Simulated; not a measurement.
All numbers below come from DFT PBE, scalar-relativistic, plane waves, PAW. Settings: cutoff 420 eV, Γ-centred meshes spaced at most about 0.3 Å⁻¹, and about 0.25 Å⁻¹ or finer for metals (2π included), Gaussian smearing. No spin polarisation.

All energies are static (0 K, no zero-point motion).

**Question.** Order these relaxed structures of TeS2F2 by energy, lowest first, with the energy over the lowest of them.
1.

```xyz
5
Lattice="3.7550 0.0000 0.0000 0.0000 3.7550 0.0000 0.0000 0.0000 6.1635" Properties=species:S:1:pos:R:3 pbc="T T T"
Te    1.8775    1.8775    0.0000
S     0.0000    0.0000    1.1977
S     0.0000    0.0000    4.9658
F     0.0000    0.0000    3.0818
F     1.8775    1.8775    3.0818
```

2.

```xyz
5
Lattice="-2.6855 2.6855 3.1495 2.6855 -2.6855 3.1495 2.6855 2.6855 -3.1495" Properties=species:S:1:pos:R:3 pbc="T T T"
Te    0.0000    0.0000    0.0000
S     0.0000    2.6855    1.5747
S     2.6855    0.0000    1.5747
F     0.0000    0.0000    2.0495
F     0.0000    0.0000    4.2495
```

3.

```xyz
5
Lattice="4.1984 0.0000 0.0000 -2.0992 3.6359 0.0000 0.0000 0.0000 8.4138" Properties=species:S:1:pos:R:3 pbc="T T T"
Te    0.0000    0.0000    0.0000
S     0.0000    0.0000    2.1998
S     0.0000    0.0000    6.2140
F     0.0000    2.4239    0.0000
F     2.0992    1.2120    0.0000
```

4.

```xyz
5
Lattice="5.0076 0.0000 0.0000 -2.5038 4.3367 0.0000 0.0000 0.0000 4.0718" Properties=species:S:1:pos:R:3 pbc="T T T"
Te    0.0000    0.0000    0.0000
S     0.0000    2.8911    0.0000
S     2.5038    1.4456    0.0000
F     0.0000    2.8911    2.0359
F     2.5038    1.4456    2.0359
```

**Answer.** 3 (0 meV/atom), 4 (186 meV/atom), 1 (329 meV/atom), 2 (377 meV/atom). Forms: cell 3 P6/mmm; cell 4 P6/mmm; cell 1 P4/mmm; cell 2 I4/mmm. Cell 1 holds S–S pairs (shortest 2.40 Å) (bonds between like non-metal atoms; other contacts aren't counted). All come from invented guesses.

No dispersion correction is applied, so the spacing and binding between layers, chains or molecules are poorly described (P6/mmm at 25.7 Å³/atom, I4/mmm), and this can change margins and order among such cells. These runs have no spin–orbit coupling, which can matter for Te. Cells relaxed within their symmetry can be saddle points. Some types were kept out of the candidates beforehand, so the set may lack a known form.
